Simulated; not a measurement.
Theory: DFT PBE, scalar-relativistic, plane waves, PAW. All cells share a 420 eV cutoff and Γ-centred k meshes spaced at most about 0.3 Å⁻¹ (about 0.25 or finer for metals, 2π included). No spin polarisation.

Temperature and zero-point effects are left out.

Task: Order these relaxed structures of Bi2TeO4 by energy, lowest first, with the energy over the lowest of them.
A.

```
Bi Te O
1.0
    -2.09591    2.09591    6.74614
     2.09591   -2.09591    6.74614
     2.09591    2.09591   -6.74614
Bi Te O
2 1 4
Direct
  0.33471 0.33471 0.00000
  0.66529 0.66529 0.00000
  0.00000 0.00000 0.00000
  0.50000 0.00000 0.50000
  0.00000 0.50000 0.50000
  0.16932 0.16932 0.00000
  0.83068 0.83068 0.00000
```

B.

```
Bi Te O
1.0
    -2.13045    2.13045    6.26833
     2.13045   -2.13045    6.26833
     2.13045    2.13045   -6.26833
Bi Te O
2 1 4
Cartesian
  0.0000 0.0000 4.2327
  0.0000 0.0000 8.3040
  0.0000 0.0000 0.0000
  0.0000 2.1304 0.0000
  2.1304 0.0000 0.0000
  0.0000 2.1304 3.1342
  2.1304 0.0000 3.1342
```

C.

```
Bi Te O
1.0
    -3.31866    3.31866    3.40757
     3.31866   -3.31866    3.40757
     3.31866    3.31866   -3.40757
Bi Te O
2 1 4
Direct
  0.81872 0.31872 0.50000
  0.31872 0.81872 0.50000
  0.68964 0.68964 0.00000
  0.60167 0.60167 0.60340
  0.99827 0.99827 0.39660
  0.60167 0.99827 0.00000
  0.99827 0.60167 0.00000
```

Result: B (0 meV/atom), C (36 meV/atom), A (356 meV/atom). Forms: B I4/mmm; C I4mm; A I4/mmm. Counting O atoms around Bi and Te (those within 1.25 times the shortest such distance or 1.15 times the sum of covalent radii, 1.27 where that leaves under three; a plus sign parts nearer from farther groups): B has Bi 4+4, Te 4; C has Bi 4, Te 4; A has Bi 1, Te 6. All come from invented guesses.

No dispersion correction is applied, so the spacing and binding between layers, chains or molecules are poorly described (I4/mmm at 16.3 Å³/atom), and this can change margins and order among such cells. These runs have no spin–orbit coupling, which can matter for Bi and Te. Cells relaxed within their symmetry can be saddle points. Some structure types and database cells were kept out of the candidates from the start, so a known form may be missing.
